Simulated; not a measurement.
**Two states of MnSb**

```yaml
crystal:
  lattice:
    - [5.61969, 2.80984, 2.80984]
    - [2.80984, 5.61969, 2.80984]
    - [2.80984, 2.80984, 5.61969]
  atoms:
    - { symbol: Mn, position: [0.00000, 0.00000, 0.00000] }
    - { symbol: Mn, position: [0.50000, 0.50000, 0.50000] }
    - { symbol: Sb, position: [0.25000, 0.25000, 0.25000] }
    - { symbol: Sb, position: [0.75000, 0.75000, 0.75000] }
```

The numbers come from plane-wave PAW DFT: PBE, with U_eff = 4.64 eV on Mn d (all-electron-ortho-atomic projectors), 420 eV, 6×6×6 Γ-centred k points, gaussian occupations (width 0.0217 eV). Nothing was relaxed.

State A: Mn1 up, Mn2 down (collinear spin). State B: Mn1 down, Mn2 down (collinear spin).

Q: Which state is lower, and how do they differ?

A: State B is lower by 154.9 meV an atom at zero smearing.

| state | free energy (meV/atom) | largest moment in a small sphere (μB) | net moment (μB/cell) | gap on mesh (eV) | pressure (GPa) | largest force (eV/Å) |
| --- | --- | --- | --- | --- | --- | --- |
| A | 154.8 | 4.35 | 0.00 | metal | 8.4 | 0.00 |
| B | 0.0 | 4.36 | 8.41 | metal | 7.0 | 0.00 |

Origin: a known structure type with other elements, at an estimated volume, so it need not be a known compound. Caveats: the k mesh is coarse if the cell is a metal.

Of two timed runs behind this (inputs of 4 atoms), the shorter took 71 s of wall time and the longer 3 min, on one thread (processor not recorded). The program was a development build.
